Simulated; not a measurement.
Start of a relaxation of Zn₄SO₃:

```
Zn S O
1.0
     4.78315    0.00000    0.00000
     0.00000    4.78315    0.00000
     0.00000    0.00000    4.78315
Zn S O
4 1 3
Direct
  0.75000 0.75000 0.75000
  0.75000 0.25000 0.25000
  0.25000 0.75000 0.25000
  0.25000 0.25000 0.75000
  0.50000 0.50000 0.50000
  0.00000 0.00000 0.50000
  0.00000 0.50000 0.00000
  0.50000 0.00000 0.00000
```

Computed with DFT PBE, scalar-relativistic, plane waves, PAW. Cutoff 420 eV, Gaussian smearing, Γ-centred meshes. Cell and atoms relax first on a coarse mesh and then on a converged one. In between, the cell is made exact in the group found at 0.06 Å. The steps can't lower the symmetry of their start. No spin polarisation.

A guess keeps its type if space group and coordination stay and the shape of the cell changes little (axis ratios within about 15 %, angles within 6°); the volume may change.

Q: Does it keep its structure type, or change into something else?

A: It keeps its type. The symmetry stays P-43m (No. 215). The volume per atom grows by 2.3 %, from 13.7 to 14.0 Å³. The shortest distance goes from 2.07 Å (Zn–O and Zn–S) to 2.04 Å (Zn–O). Counting neighbours within 15 % of an atom's shortest distance, the start has O 4, S 4, Zn 4 and the end O 4, S 4, Zn 4.

The last run used an 8×8×8 mesh for its 8-atom cell and Gaussian smearing of 0.02 eV. A structure relaxed within its symmetry needn't be a true minimum.

Wall times with 8 atoms in the input, where recorded: PBE single point, 4.5 s; PBE cell relaxation (2 runs), 26 to 58 s each. They ran on one thread of Arm Neoverse V2. Launch command: `dft run input.yaml --threads 1 --pin off --max-ram 2560MiB --backend cpu --events-out ev --progress --plain --runs-dir out`. Each time covers all that its run computed. The hosts were shared, so the times are rough. The program was a development build.
